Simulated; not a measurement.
# MgCd3: a short molecular-dynamics run, part 2 of 2

Aim: set MgCd3 (a distorted structure, 8 atoms, not relaxed) in motion for 20 steps of 0.5 fs under a Langevin thermostat at 600 K, and see how temperature, energy and positions respond.

DFT PBE, plane waves, PAW, scalar-relativistic, no spin polarisation. The steps go on from the part before.

## (4) What the atoms did

Every step; energies are changes from step 0; msd is the mean square displacement from the start, the centre of mass held:

```csv
time (fs),T (K),potential energy change (meV/atom),msd Mg (Å²),msd Cd (Å²)
0.0,525,0.0,0.000,0.000
0.5,550,0.0,0.000,0.000
1.0,556,-0.1,0.000,0.000
1.5,553,-0.2,0.000,0.000
2.0,529,-0.4,0.000,0.000
2.5,524,-0.7,0.000,0.000
3.0,509,-1.0,0.000,0.000
3.5,538,-1.4,0.000,0.000
4.0,544,-1.8,0.001,0.000
4.5,544,-2.2,0.001,0.000
5.0,556,-2.6,0.001,0.000
5.5,604,-3.1,0.001,0.000
6.0,619,-3.6,0.002,0.000
6.5,615,-4.1,0.002,0.001
7.0,634,-4.6,0.003,0.001
7.5,678,-5.3,0.003,0.001
8.0,679,-6.0,0.004,0.001
8.5,664,-6.7,0.004,0.001
9.0,673,-7.4,0.005,0.001
9.5,725,-8.2,0.006,0.001
10.0,720,-9.0,0.006,0.001
```

time (fs), T (K) and a bar:
```
      0.0        525 ##
      0.5        550 ######
      1.0        556 #######
      1.5        553 ######
      2.0        529 ###
      2.5        524 ##
      3.0        509 
      3.5        538 ####
      4.0        544 #####
      4.5        544 #####
      5.0        556 ######
      5.5        604 #############
      6.0        619 ###############
      6.5        615 ###############
      7.0        634 #################
      7.5        678 ########################
      8.0        679 ########################
      8.5        664 ######################
      9.0        673 #######################
      9.5        725 ##############################
     10.0        720 #############################
```

## (5) Positions and forces

Extended XYZ, with forces in eV/Å:

```xyz
8
Lattice="6.183 -0.004 -0.008 -3.095 5.324 0.001 -0.006 -0.003 5.008" Properties=species:S:1:pos:R:3:forces:R:3 pbc="T T T" time_fs=1.0 T=556 dE=-0.0008
Mg    0.029    3.581    1.219   -0.179    0.011   -0.119
Mg    3.490    2.004    3.732   -1.578   -0.663    0.761
Cd    3.011    3.360    1.434    0.207    1.396   -0.651
Cd   -1.429    4.428    3.761   -0.754    0.919    0.156
Cd    1.680    0.981    1.263   -0.493   -0.750   -0.248
Cd   -0.131    1.751    3.631    1.489   -0.439    0.540
Cd    4.714    1.001    1.284    0.145   -0.691   -0.671
Cd    1.310    4.364    3.739    1.163    0.218    0.233
8
Lattice="6.183 -0.004 -0.008 -3.095 5.324 0.001 -0.006 -0.003 5.008" Properties=species:S:1:pos:R:3:forces:R:3 pbc="T T T" time_fs=2.5 T=524 dE=-0.0054
Mg    0.027    3.586    1.221   -0.178    0.004   -0.130
Mg    3.479    2.007    3.735   -1.513   -0.673    0.760
Cd    3.012    3.354    1.430    0.219    1.427   -0.642
Cd   -1.426    4.428    3.763   -0.783    0.915    0.149
Cd    1.676    0.985    1.261   -0.498   -0.775   -0.248
Cd   -0.131    1.753    3.631    1.438   -0.438    0.560
Cd    4.716    0.998    1.291    0.133   -0.686   -0.694
Cd    1.308    4.365    3.735    1.182    0.225    0.244
8
Lattice="6.183 -0.004 -0.008 -3.095 5.324 0.001 -0.006 -0.003 5.008" Properties=species:S:1:pos:R:3:forces:R:3 pbc="T T T" time_fs=4.0 T=544 dE=-0.0144
Mg    0.024    3.590    1.223   -0.175   -0.002   -0.143
Mg    3.465    2.009    3.736   -1.436   -0.679    0.756
Cd    3.013    3.350    1.425    0.231    1.455   -0.634
Cd   -1.424    4.427    3.767   -0.814    0.905    0.144
Cd    1.673    0.989    1.261   -0.504   -0.797   -0.248
Cd   -0.130    1.756    3.631    1.376   -0.437    0.581
Cd    4.719    0.995    1.297    0.121   -0.678   -0.714
Cd    1.306    4.365    3.732    1.201    0.234    0.257
8
Lattice="6.183 -0.004 -0.008 -3.095 5.324 0.001 -0.006 -0.003 5.008" Properties=species:S:1:pos:R:3:forces:R:3 pbc="T T T" time_fs=5.0 T=556 dE=-0.0208
Mg    0.023    3.593    1.225   -0.174   -0.008   -0.151
Mg    3.454    2.012    3.737   -1.379   -0.687    0.754
Cd    3.013    3.347    1.422    0.241    1.476   -0.630
Cd   -1.422    4.427    3.769   -0.832    0.898    0.140
Cd    1.671    0.991    1.261   -0.511   -0.814   -0.248
Cd   -0.129    1.757    3.631    1.329   -0.435    0.594
Cd    4.720    0.993    1.300    0.114   -0.671   -0.726
Cd    1.305    4.366    3.729    1.211    0.241    0.266
8
Lattice="6.183 -0.004 -0.008 -3.095 5.324 0.001 -0.006 -0.003 5.008" Properties=species:S:1:pos:R:3:forces:R:3 pbc="T T T" time_fs=6.0 T=619 dE=-0.0284
Mg    0.023    3.597    1.227   -0.175   -0.015   -0.162
Mg    3.443    2.013    3.739   -1.318   -0.694    0.750
Cd    3.014    3.344    1.419    0.252    1.496   -0.624
Cd   -1.421    4.426    3.772   -0.848    0.890    0.137
Cd    1.669    0.994    1.260   -0.518   -0.830   -0.248
Cd   -0.128    1.759    3.631    1.279   -0.432    0.609
Cd    4.721    0.991    1.304    0.108   -0.663   -0.739
Cd    1.304    4.366    3.726    1.220    0.248    0.277
8
Lattice="6.183 -0.004 -0.008 -3.095 5.324 0.001 -0.006 -0.003 5.008" Properties=species:S:1:pos:R:3:forces:R:3 pbc="T T T" time_fs=7.5 T=678 dE=-0.0424
Mg    0.023    3.602    1.230   -0.178   -0.023   -0.177
Mg    3.424    2.014    3.742   -1.225   -0.696    0.736
Cd    3.015    3.339    1.414    0.272    1.524   -0.609
Cd   -1.420    4.425    3.776   -0.872    0.872    0.132
Cd    1.666    0.998    1.260   -0.527   -0.856   -0.248
Cd   -0.127    1.761    3.630    1.206   -0.426    0.632
Cd    4.723    0.989    1.310    0.097   -0.652   -0.758
Cd    1.303    4.367    3.722    1.228    0.257    0.293
8
Lattice="6.183 -0.004 -0.008 -3.095 5.324 0.001 -0.006 -0.003 5.008" Properties=species:S:1:pos:R:3:forces:R:3 pbc="T T T" time_fs=9.0 T=673 dE=-0.0593
Mg    0.024    3.608    1.234   -0.183   -0.032   -0.194
Mg    3.404    2.014    3.746   -1.129   -0.692    0.713
Cd    3.016    3.335    1.408    0.293    1.546   -0.587
Cd   -1.419    4.424    3.780   -0.895    0.849    0.127
Cd    1.663    1.002    1.261   -0.535   -0.880   -0.249
Cd   -0.125    1.764    3.629    1.129   -0.417    0.658
Cd    4.726    0.986    1.317    0.084   -0.640   -0.775
Cd    1.303    4.368    3.719    1.235    0.265    0.307
8
Lattice="6.183 -0.004 -0.008 -3.095 5.324 0.001 -0.006 -0.003 5.008" Properties=species:S:1:pos:R:3:forces:R:3 pbc="T T T" time_fs=10.0 T=720 dE=-0.0717
Mg    0.023    3.610    1.237   -0.183   -0.033   -0.208
Mg    3.390    2.013    3.749   -1.063   -0.687    0.692
Cd    3.017    3.333    1.404    0.305    1.560   -0.568
Cd   -1.418    4.423    3.783   -0.911    0.833    0.126
Cd    1.661    1.005    1.260   -0.538   -0.896   -0.248
Cd   -0.123    1.765    3.629    1.077   -0.412    0.674
Cd    4.727    0.985    1.321    0.074   -0.633   -0.784
Cd    1.303    4.370    3.717    1.239    0.269    0.317
```

## (6) Results

This closing draws on all 2 parts.

| quantity | value |
| --- | --- |
| length | 20 steps of 0.5 fs |
| temperature, first and last step | 525 and 720 K |
| temperature, second half | mean 652 K, from 556 to 725 K |
| potential energy, second half | -5 meV/atom from the start |
| mean square displacement, second half | Mg 0.003, Cd 0.001 Å² |

Against a set 600 K the second half averages 652 K, going from 556 to 720 K over that half. No atom gets farther than 0.11 Å from its start, with the drift of the whole removed, against a typical distance of 2.7 Å between sites at the start. 10 fs on 8 atoms is far too short and small for converged averages.

Run time: a run of the calculation behind this (8 atoms in its input) needed 2.1 min of wall time on 2 threads of Arm Neoverse V1, with a peak memory of 0.6 GiB. Command: `dft run input.yaml --threads 2 --pin off --max-ram 2560MiB --backend cpu --events-out ev --progress --plain --runs-dir out`. The host was shared with other jobs. The program was a development build.
